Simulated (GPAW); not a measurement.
# S K ELNES/XANES of CdS (Greenockite, P6_3mc) from DFT, part 2 of 4

How does the S K edge of CdS (Greenockite, P6_3mc) move when the bonds are compressed or stretched?

GPAW 26.7.0; X-ray absorption from dipole matrix elements to empty bands, plane-wave PAW LDA.

So far. Step 2 (The field without a hole): The mesh shows a gap of 0.89 eV, so the hole is first treated in a charged cell, without the excited electron.

The database entry behind the starting cell differs from later determinations by our own check (about 0.35 % long), so it need not match the best structure at ambient conditions.

## Step 4: Spectrum with FCH, S atom 3

The holes are 7.2 Å apart. In GPAW the data set carries the hole's charge, so charge=0 means a charged cell and charge=-1 a neutral one. The excited electron is left out and a uniform background balances the charge. After the field has converged, empty bands are computed with the density fixed and the dipole matrix elements are summed.

The absorber has 1 Cd at 2.53 Å and 3 Cd at 2.54 Å (tetrahedral, site symmetry 3m).

xas.py

```python
import numpy as np
from ase import Atoms
from ase.parallel import parprint, paropen
from gpaw import GPAW, PW, FermiDirac, Mixer, MixerDif, setup_paths
from gpaw.test import gen
setup_paths.insert(0, '.')
gen('S', name='fch1s', xcname='LDA', corehole=(1, 0, 1), write_xml=True)
from gpaw.mpi import world
world.barrier()

atoms = Atoms('Cd6S6',
    cell=[[0, -7.18801085, 0],
     [6.225, -3.59400543, 0],
     [-2.075, 3.59400543, 6.737]],
    scaled_positions=[[0.83333333, 0.5, 0.5],
     [0.16666667, 0.83333333, 0.5],
     [0.5, 0.16666667, 0.5],
     [0.66666667, 0, 0],
     [0, 0.33333333, 0],
     [0.33333333, 0.66666667, 0],
     [0.95833333, 0.625, 0.875],
     [0.29166667, 0.95833333, 0.875],
     [0.625, 0.29166667, 0.875],
     [0.79166667, 0.125, 0.375],
     [0.125, 0.45833333, 0.375],
     [0.45833333, 0.79166667, 0.375]],
    pbc=True)
atoms.calc = calc = GPAW(legacy_gpaw=True, mode=PW(430, force_complex_dtype=True), xc='LDA', setups={6: 'fch1s'},
    kpts={'size': (3, 3, 3), 'gamma': True}, occupations=FermiDirac(0.02),
    charge=0, mixer=Mixer(0.1, 5, 50), maxiter=150,
    convergence={'density': 0.0001, 'eigenstates': 1e-6}, txt='scf.txt')
energy = atoms.get_potential_energy() + calc.get_reference_energy()
ef = calc.get_fermi_level()
out = dict(energy=energy, fermi=ef, forces=atoms.get_forces().tolist())
parprint(f'all-electron energy {energy:.4f} eV, Fermi level {ef:.4f} eV')
ev = np.array([[calc.get_eigenvalues(k, s) for k in range(len(calc.get_ibz_k_points()))] for s in range(calc.get_number_of_spins())])
out['homo'], out['lumo'], out['counts'] = ev[ev < ef].max(), ev[ev > ef].min(), sorted(set((ev < ef).sum((0, 2)).tolist()))
out['filled'] = (ev[:, 0] < ef).sum(1).tolist()

from ase.units import Ha
from gpaw.xas import dipole_matrix_elements
nb = int(calc.get_number_of_electrons() / 2) + 182
top, nb = nb, nb + 8 + nb // 12
nscf = calc.fixed_density(kpts={'size': (4, 4, 4), 'gamma': True}, nbands=nb,
    convergence={'bands': top, 'eigenstates': 5e-3}, maxiter=60, txt='nscf.txt')
cell = atoms.cell.array
ops = [cell.T @ U.T @ np.linalg.inv(cell.T) for U in nscf.wfs.kd.symmetry.op_scc]
filled = [54]  # bands filled in the ground state, by spin
E = np.arange(-6, 34, 0.1)
fwhm = np.interp(E, [4, 25], [0.9, 3.5])
Y, X, zero, highest = 0, 0, 1e9, 1e9
for spin in range(nscf.get_number_of_spins()):
    wfs = nscf.wfs
    mine = wfs.bd.get_slice()  # this rank's bands
    A = dipole_matrix_elements(wfs.setups[6])
    eps = np.zeros((wfs.kd.nibzkpts, nb))
    d = np.zeros((3, A.shape[1], wfs.kd.nibzkpts, nb), complex)
    for kpt in wfs.kpt_u:
        if kpt.s == spin and 6 in kpt.P_ani:
            eps[kpt.k, mine] = kpt.eps_n * Ha
            d[:, :, kpt.k, mine] = (kpt.weight * wfs.nspins / 2) ** 0.5 * np.inner(A, kpt.P_ani[6])
    world.sum(eps)
    world.sum(d)
    T = np.einsum('amkn,bmkn->abkn', d, d.conj()).real
    T = sum(np.einsum('ai,ijkn,bj->abkn', R, T, R) for R in ops) / len(ops)
    empty = np.ones_like(eps, bool) & (np.arange(nb) >= filled[spin])
    zero, highest = min(zero, eps[empty].min()), min(highest, eps[:, top - 1].min())
    lines = [(eps, T, empty)] if spin == 0 else lines + [(eps, T, empty)]
for eps, T, empty in lines:
    f = np.einsum('aakn->akn', T).reshape(3, -1)
    x = eps.ravel() - zero
    w = np.interp(x, E, fwhm) / 2.35482
    g = np.exp(-0.5 * ((E[:, None] - x) / w) ** 2) / (w * (2 * np.pi) ** 0.5)
    Y = Y + (f * empty.ravel()) @ g.T
    X = X + (f * ~empty.ravel()) @ g.T
out.update(E=E.round(2).tolist(), xas=Y.tolist(), xes=X.tolist(), zero=zero, valid=highest - zero, nk=len(eps), nb=nb)
for i in range(0, len(E), 10):
    parprint(f'{E[i]:7.2f}', *(f'{v:10.3e}' for v in Y[:, i]))
import json
with paropen('out.json', 'w') as f:
    json.dump(out, f)
```

Launch:

```bash
$ OMP_NUM_THREADS=1 mpirun -n 4 gpaw python xas.py
```

Numbers of over 12 decimals in the logs are rounded to 6 here.

What it wrote:

```text
Input parameters:
  convergence: {density: 0.0001,
                eigenstates: 1e-06}
  kpts: {gamma: True,
         size: (3, 3, 3)}
  maxiter: 150
  mixer: {backend: pulay,
          beta: 0.1,
          method: separate,
          nmaxold: 5,
          weight: 50}
  mode: {ecut: 430.0,
         force_complex_dtype: True,
         name: pw}
  occupations: {fixmagmom: False,
                name: fermi-dirac,
                width: 0.02}
  setups: {6: fch1s}

Initialize ...

[... PAW data sets ...]

Reference energy: -974678.273706  # eV

Spin-paired calculation

[... convergence settings ...]
Symmetries present (total): 1
  [... symmetry matrices ...]

27 k-points: 3 x 3 x 3 Monkhorst-Pack grid
14 k-points in the irreducible part of the Brillouin zone
       k-points in crystal coordinates                weights
   0:     0.00000000    0.00000000    0.00000000          1/27
   1:     0.00000000    0.00000000    0.33333333          2/27
   2:     0.00000000    0.33333333   -0.33333333          2/27
   3:     0.00000000    0.33333333    0.00000000          2/27
   4:     0.00000000    0.33333333    0.33333333          2/27
   5:     0.33333333   -0.33333333   -0.33333333          2/27
   6:     0.33333333   -0.33333333    0.00000000          2/27
   7:     0.33333333   -0.33333333    0.33333333          2/27
   8:     0.33333333    0.00000000   -0.33333333          2/27
   9:     0.33333333    0.00000000    0.00000000          2/27
          ...
  13:     0.33333333    0.33333333    0.33333333          2/27

Wave functions: Plane wave expansion
  Cutoff energy: 430.000 eV
  Number of coefficients (min, max): 6059, 6116
  Pulay-stress correction: 0.000000 eV/Ang^3 (de/decut=0.000000)
  Using FFTW library
  Wavefunction extrapolation:
    Improved wavefunction reuse through dual PAW basis

Occupation numbers: Fermi-Dirac:
  width: 0.0200  # eV

Eigensolver
   Davidson(niter=2)

Densities:
  Coarse grid: 35*35*40 grid
  Fine grid: 70*70*80 grid
  Total Charge: 1.000000

Density mixing:
  Method: separate
  Backend: pulay
  Linear mixing parameter: 0.1
  old densities: 5
  Width of damping distribution: 1.1
  Damping of long wavelength oscillations: 50

[... Hamiltonian set-up ...]
Number of atoms: 12
Number of atomic orbitals: 78
Number of bands in calculation: 69
Number of valence electrons: 108
Bands to converge: occupied

... initialized

Initializing position-dependent things.

Density initialized from atomic densities
Creating initial wave functions:
  69 bands from LCAO basis set

         S         S

            S
         Cd        Cd
               S
            Cd
        S         S
               Cd

        Cd        Cd

Atomic positions and initial magnetic moments

Positions:
   0 Cd     2.075000   -5.990009    3.368500    ( 0.0000,  0.0000,  0.0000)
   1 Cd     4.150000   -2.396004    3.368500    ( 0.0000,  0.0000,  0.0000)
   2 Cd     0.000000   -2.396004    3.368500    ( 0.0000,  0.0000,  0.0000)
   3 Cd     0.000000   -4.792007    0.000000    ( 0.0000,  0.0000,  0.0000)
   4 Cd     2.075000   -1.198002    0.000000    ( 0.0000,  0.0000,  0.0000)
   5 Cd     4.150000   -4.792007    0.000000    ( 0.0000,  0.0000,  0.0000)
   6 S      2.075000   -5.990009    5.894875    ( 0.0000,  0.0000,  0.0000)
   7 S      4.150000   -2.396004    5.894875    ( 0.0000,  0.0000,  0.0000)
   8 S      0.000000   -2.396004    5.894875    ( 0.0000,  0.0000,  0.0000)
   9 S     -0.000000   -4.792007    2.526375    ( 0.0000,  0.0000,  0.0000)
  10 S      2.075000   -1.198002    2.526375    ( 0.0000,  0.0000,  0.0000)
  11 S      4.150000   -4.792007    2.526375    ( 0.0000,  0.0000,  0.0000)

Unit cell:
           periodic     x           y           z      points  spacing
  1. axis:    yes    0.000000   -7.188011    0.000000    35     0.1700
  2. axis:    yes    6.225000   -3.594005    0.000000    35     0.1700
  3. axis:    yes   -2.075000    3.594005    6.737000    40     0.1684

  Lengths:   7.188011   7.188011   7.912627
  Angles:  117.014205 117.014205  60.000000

Effective grid spacing dv^(1/3) = 0.1832

iter:   1   -66.881312
iter:   2   -64.664980   -1.56  -1.15
iter:   3   -61.291259   -1.01  -1.22
iter:   4   -61.278214   -2.49  -1.53
iter:   5   -61.361935   -3.01  -1.53
iter:   6   -61.207953   -2.10  -1.48
iter:   7   -61.146088   -3.39  -2.27
iter:   8   -61.103148   -2.77  -2.43
iter:   9   -61.102978c  -4.51  -2.75
iter:  10   -61.102597c  -4.68  -3.04
iter:  11   -61.102534c  -5.40  -3.33
iter:  12   -61.102739c  -5.09  -3.42
iter:  13   -61.102523c  -5.10  -3.51
iter:  14   -61.102515c  -6.63c -3.93
iter:  15   -61.102514c  -7.04c -4.23c

Converged after 15 iterations.

Dipole moment: (4.557901, -8.881265, 9.534468) |e|*Ang

Energy contributions relative to reference atoms: (reference = -974678.273706)

Kinetic:        +62.155744
Potential:      -72.883693
External:        +0.000000
XC:             -50.957278
Entropy (-ST):   -0.000000
Local:           +0.582713
SIC:             +0.000000
--------------------------
Free energy:    -61.102514
Extrapolated:   -61.102514

Showing only first 2 kpts
 Kpt  Band  Eigenvalues  Occupancy
  0    52      3.13953    2.00000
  0    53      3.13953    2.00000
  0    54      3.86078    0.00000
  0    55      5.68826    0.00000

  1    52      3.03253    2.00000
  1    53      3.03939    2.00000
  1    54      5.04569    0.00000
[...]
Fermi level: 3.50685

Gap: 0.721 eV
Transition (v -> c):
  (s=0, k=0, n=53, [0.00, 0.00, 0.00]) -> (s=0, k=0, n=54, [0.00, 0.00, 0.00])
No difference between direct/indirect transitions

Forces in eV/Ang:
  0 Cd   -0.00000   -0.00000   -1.27669
  1 Cd    0.00000    0.00000   -0.12463
  2 Cd   -0.00000    0.00000   -0.19743
  3 Cd    0.87763    0.48782    0.41679
  4 Cd   -0.86128    0.51614    0.41679
  5 Cd   -0.01635   -1.00396    0.41679
  6 S     0.00000   -0.00000    0.05061
  7 S    -0.00000   -0.00000    0.05548
  8 S     0.00000    0.00000   -0.01175
  9 S    -0.01599   -0.10631    0.08445
 10 S     0.10007    0.03930    0.08445
 11 S    -0.08407    0.06701    0.08446
Scalar-relativistic atomic LDA calculation for S (Sulfur, Z=16)
Core hole in 1s state (1s occupation: 1.0)
450 radial gridpoints.
|------------------------------------------------|
|------------------------------------------------|
[... the atom generator's iteration count ...]

Energy contributions:
-------------------------
Kinetic:     +307.027779
XC:           -20.036781
Potential:   -593.463960
-------------------------
Total:       -306.472962

state      eigenvalue         ekin         rmax
-----------------------------------------------
1s^1.0 :   -94.587655   125.271961        0.063
2s^2.0 :    -9.346963    20.537295        0.374
2p^6.0 :    -7.528664    20.376522        0.303
3s^2.0 :    -1.141348     3.532854        1.290
3p^4.0 :    -0.722112     2.839097        1.384
-----------------------------------------------
(units: Bohr and Hartree)

Generating PAW setup
Kinetic energy of the core from tauc = 289.375410
Cutoffs:
rc(s)=1.840
rc(p)=1.850
rc(d)=1.700
rc(vbar)=1.720
rc(comp)=1.430
rc(nct)=1.850

Kinetic energy of the core states: 288.605682
Charge: 1.0
Core electrons: 9.0
Valence electrons: 6.0
Pseudo-core charge: 0.024693
Shape function alpha=4.890
Pseudo-electron charge 6.344591
state    eigenvalue         norm
--------------------------------
3s(2) :    -1.141348     1.235204
*s    :    -0.141348
3p(4) :    -0.722112     0.962372
*p    :     0.277888
*d    :     0.000000
--------------------------------

Diagonalizing with gridspacing h=0.050

state   all-electron     PAW
-------------------------------
3s:      -1.141348    -1.142157
3p:      -0.722112    -0.722797
*d:                   -0.153507
*f:                   -0.016109
-------------------------------
all-electron energy -974739.3762 eV, Fermi level 3.5068 eV
[...]
31.00  2.661e-06  2.661e-06  2.499e-06
  32.00  2.560e-06  2.560e-06  2.335e-06
  33.00  2.404e-06  2.404e-06  2.143e-06
```

Elapsed: 3.3 min, on 4 MPI ranks of AMD EPYC 7R13 (Zen 3), shared host; peak memory 0.72 GiB.

The S K spectrum, S atom 3, full core hole (charged cell) (energy from the lowest empty level; intensity scaled to a mean of 1 over the first 20 eV; polarised curves are means over the symmetry-equivalent atoms):

```csv
E (eV),isotropic,ε ⊥ c,ε ∥ c
-2.00,0.00,0.00,0.00
-1.25,0.00,0.00,0.00
-0.50,0.00,0.00,0.00
0.25,0.01,0.01,0.02
1.00,0.16,0.17,0.13
1.75,0.60,0.63,0.54
2.50,1.87,1.86,1.87
3.25,1.88,1.82,2.01
4.00,1.69,1.76,1.56
4.75,1.85,2.02,1.51
5.50,1.41,1.34,1.54
6.25,1.77,1.55,2.21
7.00,1.27,1.19,1.42
7.75,0.74,0.86,0.50
8.50,0.74,0.89,0.45
9.25,0.75,0.81,0.65
10.00,0.56,0.50,0.70
10.75,0.51,0.41,0.72
11.50,0.65,0.57,0.80
12.25,0.87,0.85,0.91
13.00,1.11,1.13,1.07
13.75,1.24,1.30,1.14
14.50,1.21,1.27,1.09
15.25,1.09,1.12,1.04
16.00,0.98,0.96,1.01
16.75,0.88,0.84,0.95
17.50,0.78,0.75,0.85
18.25,0.71,0.70,0.73
19.00,0.67,0.69,0.64
19.75,0.68,0.72,0.60
20.50,0.73,0.77,0.64
21.25,0.82,0.84,0.76
22.00,0.93,0.93,0.92
22.75,1.04,1.02,1.07
23.50,1.13,1.11,1.17
24.25,1.19,1.17,1.21
25.00,1.21,1.21,1.21
25.75,1.20,1.20,1.20
26.50,1.16,1.15,1.18
27.25,1.11,1.08,1.16
28.00,1.07,1.03,1.15
28.75,1.05,1.02,1.13
29.50,1.06,1.05,1.10
30.25,1.08,1.08,1.06
31.00,1.07,1.09,1.02
31.75,1.03,1.06,0.97
```

Main maxima below 24 eV (height): 2.9 eV (2.10), 4.4 eV (2.06), 6.2 eV (1.77), 8.9 eV (0.78) and 13.9 eV (1.25). A K edge sees empty p states on the absorber.

The hole costs E(hole) − E(ground) = 2469.13 eV, and the lowest empty level of the hole cell on the spectrum's mesh lies at 3.86 eV, which puts the zero at 2472.99 eV. One term is added: -16.82 eV, since the hole is spin-paired here and a spin-polarised one costs that much less in the free atom (computed apart). The photon energy is then 2456.17 eV. The functional and the charged cell's background leave an error in such absolute values: in the free atom LDA prices this hole 9.1 eV below PBE (computed apart), and PBE is itself good to a few eV.

## Step 5: Supercell without a hole, the energy reference

The cell changes for the next run, so it gets a reference energy of its own.

The cell differs from the one that the last finished run ended in (a 7.188 → 7.041 Å, b 7.188 → 7.041 Å, c 7.913 → 7.751 Å).

scf.py

```python
import numpy as np
from ase import Atoms
from ase.parallel import parprint, paropen
from gpaw import GPAW, PW, FermiDirac, Mixer, MixerDif, setup_paths
from gpaw.test import gen
setup_paths.insert(0, '.')
gen('S', name='nch1s', xcname='LDA', corehole=(1, 0, 0), write_xml=True)
from gpaw.mpi import world
world.barrier()

atoms = Atoms('Cd6S6',
    cell=[[0, -7.04127558, 0],
     [6.09792353, -3.52063779, 0],
     [-2.03264118, 3.52063779, 6.59947161]],
    scaled_positions=[[0.83333333, 0.5, 0.5],
     [0.16666667, 0.83333333, 0.5],
     [0.5, 0.16666667, 0.5],
     [0.66666667, 0, 0],
     [0, 0.33333333, 0],
     [0.33333333, 0.66666667, 0],
     [0.95833333, 0.625, 0.875],
     [0.29166667, 0.95833333, 0.875],
     [0.625, 0.29166667, 0.875],
     [0.79166667, 0.125, 0.375],
     [0.125, 0.45833333, 0.375],
     [0.45833333, 0.79166667, 0.375]],
    pbc=True)
atoms.calc = calc = GPAW(legacy_gpaw=True, mode=PW(430, force_complex_dtype=True), xc='LDA', setups={6: 'nch1s'},
    kpts={'size': (3, 3, 3), 'gamma': True}, occupations=FermiDirac(0.02),
    charge=0, mixer=Mixer(0.1, 5, 50), maxiter=150,
    convergence={'density': 0.0001, 'eigenstates': 1e-6}, txt='scf.txt')
energy = atoms.get_potential_energy() + calc.get_reference_energy()
ef = calc.get_fermi_level()
out = dict(energy=energy, fermi=ef, forces=atoms.get_forces().tolist())
parprint(f'all-electron energy {energy:.4f} eV, Fermi level {ef:.4f} eV')
ev = np.array([[calc.get_eigenvalues(k, s) for k in range(len(calc.get_ibz_k_points()))] for s in range(calc.get_number_of_spins())])
out['homo'], out['lumo'], out['counts'] = ev[ev < ef].max(), ev[ev > ef].min(), sorted(set((ev < ef).sum((0, 2)).tolist()))
out['filled'] = (ev[:, 0] < ef).sum(1).tolist()
import json
with paropen('out.json', 'w') as f:
    json.dump(out, f)
```

Launch:

```bash
$ OMP_NUM_THREADS=1 mpirun -n 4 gpaw python scf.py
```

What it wrote:

```text
Input parameters:
  convergence: {density: 0.0001,
                eigenstates: 1e-06}
  kpts: {gamma: True,
         size: (3, 3, 3)}
  maxiter: 150
  mixer: {backend: pulay,
          beta: 0.1,
          method: separate,
          nmaxold: 5,
          weight: 50}
  mode: {ecut: 430.0,
         force_complex_dtype: True,
         name: pw}
  occupations: {fixmagmom: False,
                name: fermi-dirac,
[...]
3s(2) :    -0.634959     1.191395
*s    :     0.365041
3p(4) :    -0.261139     0.997058
*p    :     0.738861
*d    :     0.000000
--------------------------------

Diagonalizing with gridspacing h=0.050

state   all-electron     PAW
-------------------------------
3s:      -0.634959    -0.635587
3p:      -0.261139    -0.261554
*d:                    0.043150
*f:                    0.074695
-------------------------------
all-electron energy -977208.6691 eV, Fermi level 4.3578 eV
[key lines of the parts left out:]
Converged after 11 iterations.
Dipole moment: (3.981434, -6.896036, 9.673034) |e|*Ang
Free energy:    -45.365495
Fermi level: 4.35777
```

Run time: 26 s. Hardware: 4 MPI ranks; peak memory 0.31 GiB.

Reference energy: -977208.669 eV with the cores included.

## Step 6: Spectrum with FCH, S atom 3

Shorter bonds are expected to push antibonding states and scattering resonances up, and longer ones down; the cell is scaled to test that.

Changed against the first core-hole run: volume scale from 1 to 0.94.

xas.py, as its differences from that of step 4:

```diff
@@ -11,5 +11,5 @@
 atoms = Atoms('Cd6S6',
-    cell=[[0, -7.18801085, 0],
-     [6.225, -3.59400543, 0],
-     [-2.075, 3.59400543, 6.737]],
+    cell=[[0, -7.04127558, 0],
+     [6.09792353, -3.52063779, 0],
+     [-2.03264118, 3.52063779, 6.59947161]],
     scaled_positions=[[0.83333333, 0.5, 0.5],
@@ -41,3 +41,3 @@
 from gpaw.xas import dipole_matrix_elements
-nb = int(calc.get_number_of_electrons() / 2) + 182
+nb = int(calc.get_number_of_electrons() / 2) + 171
 top, nb = nb, nb + 8 + nb // 12
```

Launch:

```bash
$ OMP_NUM_THREADS=1 mpirun -n 4 gpaw python xas.py
```

What it wrote:

```text
Input parameters:
  convergence: {density: 0.0001,
                eigenstates: 1e-06}
  kpts: {gamma: True,
         size: (3, 3, 3)}
  maxiter: 150
  mixer: {backend: pulay,
          beta: 0.1,
          method: separate,
          nmaxold: 5,
          weight: 50}
  mode: {ecut: 430.0,
         force_complex_dtype: True,
         name: pw}
  occupations: {fixmagmom: False,
                name: fermi-dirac,
[...]
*p    :     0.277888
*d    :     0.000000
--------------------------------

Diagonalizing with gridspacing h=0.050

state   all-electron     PAW
-------------------------------
3s:      -1.141348    -1.142157
3p:      -0.722112    -0.722797
*d:                   -0.153507
*f:                   -0.016109
-------------------------------
all-electron energy -974740.0840 eV, Fermi level 4.2477 eV
[...]
32.00  2.641e-06  2.641e-06  2.514e-06
  33.00  2.526e-06  2.526e-06  2.324e-06
[key lines of the parts left out:]
Converged after 14 iterations.
Dipole moment: (4.132038, -8.130409, 9.876891) |e|*Ang
Free energy:    -61.810327
Fermi level: 4.24766
```

It took 3 min on 4 MPI ranks; peak memory 0.68 GiB; 12 min of CPU time.

```csv
E (eV),first run,this run
-2.0,0.00,0.00
-1.0,0.00,0.00
0.0,0.00,0.00
1.0,0.16,0.15
2.0,0.97,0.91
3.0,2.07,1.96
4.0,1.69,1.98
5.0,1.56,1.52
6.0,1.72,1.72
7.0,1.27,1.27
8.0,0.70,0.67
9.0,0.78,0.78
10.0,0.56,0.61
11.0,0.54,0.54
12.0,0.79,0.75
13.0,1.11,1.06
14.0,1.25,1.23
15.0,1.13,1.15
16.0,0.98,0.99
17.0,0.84,0.86
18.0,0.73,0.75
19.0,0.67,0.67
20.0,0.69,0.65
21.0,0.78,0.70
22.0,0.93,0.81
23.0,1.07,0.96
24.0,1.17,1.09
25.0,1.21,1.18
26.0,1.19,1.21
27.0,1.12,1.18
28.0,1.07,1.11
29.0,1.06,1.05
30.0,1.07,1.05
31.0,1.07,1.06
32.0,1.02,1.04
```

The scaled spectrum changes by 6 % r.m.s. Another feature, at 4.3 eV (2.17), becomes the highest below 16 eV; the one at 2.9 eV (2.10) is now at 2.9 eV (1.99).

The photon energy of the zero moves by +0.26 eV.

(Part 2 of 4 ends here.)

[Banner, clock and machine lines of the logs are left out without a mark of their own.]

[Logs are printed without paths, hosts, clocks, repeated set-up lines and the standing remarks that a program may print on its own settings, such as how far it seeks lower states.]

[Hosts, paths, dates, database ids (printed as entryN), source tags and the programs' standing remarks are cut or masked in the printed files.]

[Lists of maxima count a maximum above −3 eV only where it reaches 4 % of the highest in the window and stands out from its surroundings by 2 % of it (1.5 % where it reaches 55 %); shoulders and weaker maxima are passed over, and of the rest the first, up to two pre-edge ones and the few strongest are named.]
